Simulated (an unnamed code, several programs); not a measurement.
LaBi built on the NiAs prototype, relaxed with r2SCAN in the unnamed code (plane waves, PAW): the symmetry is P6_3/mmc (No. 194, hexagonal); conventional cell a = 4.655 Å, c = 8.140 Å, 38.18 Å³ an atom. La is surrounded by 6 Bi at 3.37 Å; Bi is surrounded by 6 La at 3.37 Å. The cell was then scaled with its shape and fractional coordinates held, which makes it stiffer than a relaxed compression. The cell comes from a prototype generator: it can be a known phase or a hypothetical one. Spin polarisation is off.

```tsv
V (Å³/atom)	E (meV/atom)
35.893	23.50
38.184	0.00
39.329	5.02
40.475	19.06
```

Problem. Pass a cubic E = c₀ + c₁u + c₂u² + c₃u³, with u = V − 38.470 Å³, through these points.

Solution. c₀ = 0.32, c₁ = +2.254, c₂ = 3.899, c₃ = -0.1806 (meV and Å³).

Problem. Where is the minimum, and what bulk modulus follows?

Solution. dE/du = 0 at u = -0.283, so V₀ = 38.19 Å³. B = V₀ d²E/dV² = 38.19 × (2c₂ + 6c₃u) = 38.19 × 8.106 = 310 meV/Å³, and 1 meV/Å³ is 0.16022 GPa: 50 GPa. A third-order Birch-Murnaghan fit to all five points gives 38.18 Å³ and 49 GPa.

Problem. Predict the energy and the pressure at the withheld volume, 37.038 Å³.

Solution. With u = -1.432: E ≈ 5.62 meV and P = −dE/dV ≈ +1.61 GPa. The run gives 5.55 meV and, from its stress, +1.60 GPa.

Time and hardware: 5 of the runs behind this (r2SCAN single point; inputs of 4 atoms) took 6.3 to 7 s of wall time each (median 6.6 s), on 2 threads of Arm Neoverse V2. Launch command: `dft run input.yaml --threads 2 --pin off --max-ram 2764MiB --backend cpu --events-out ev --progress --plain --runs-dir out`. The hosts were shared with other jobs. The unnamed code was a development build.
